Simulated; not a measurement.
## Relaxing nickel (simple cubic)

All numbers below come from DFT, PBEsol, plane waves (420 eV) with PAW, scalar-relativistic. (PAW data from PBE, frozen cores regenerated.)

k-point mesh 14×14×14, Fermi-Dirac smearing 0.05 eV, starting moments 0.80 μB. Cell and atoms relax.

Starting structure:

```yaml
crystal:
  lattice:
    - [2.2775907947, 0.0, 0.0]
    - [0.0, 2.2775907947, 0.0]
    - [0.0, 0.0, 2.2775907947]
  atoms:
    - { symbol: Ni, position: [0.0, 0.0, 0.0], spin: 0.8 }
hamiltonian:
  xc: pbesol
  pseudopotentials:
    kind: paw
    paw:
      Ni: "pseudopotentials/Ni.paw"
basis:
  ecutwfc: 420
  fft_grid_basis: typed
kpoints:
  mp_grid: { grid: [14, 14, 14], shift: [0, 0, 0] }
magnetization:
  spin_polarized: true
scf:
  occupations: { method: fermi_dirac, width: 0.05 }
relax:
  max_steps: 60
  f_tol: 0.01
  cell: {}
```

Problem. The pressure at the start is 2.5 GPa. By how much does the volume change?

Solution. From 11.81 to 11.98 Å³ per atom, 1.4 %. The final cell has a = 2.288 Å.

Problem. How much energy does the relaxation gain?

Solution. 1.3 meV per atom.

Path of the relaxation (the plane waves are chosen anew near the end, which can shift the energy a little):

```json
{"step": "0", "E − E(final) (meV/atom)": "1.30", "V (Å³/atom)": "11.815", "P (GPa)": "2.50", "max force (eV/Å)": "0.000"}
{"step": "1", "E − E(final) (meV/atom)": "0.38", "V (Å³/atom)": "11.896", "P (GPa)": "1.28", "max force (eV/Å)": "0.000"}
{"step": "2", "E − E(final) (meV/atom)": "0.06", "V (Å³/atom)": "11.983", "P (GPa)": "0.03", "max force (eV/Å)": "0.000"}
{"step": "3", "E − E(final) (meV/atom)": "0.00", "V (Å³/atom)": "11.983", "P (GPa)": "0.03", "max force (eV/Å)": "0.000"}
```

Problem. Which magnetic state does it end in?

Solution. ferromagnetic, net 0.51 μB per atom; moments 0.52 μB.

Run time: the PBEsol relaxation behind this needed 7.4 s on 2 threads of Arm Neoverse V1. The host was shared, so the time is rough. The program was a development build.
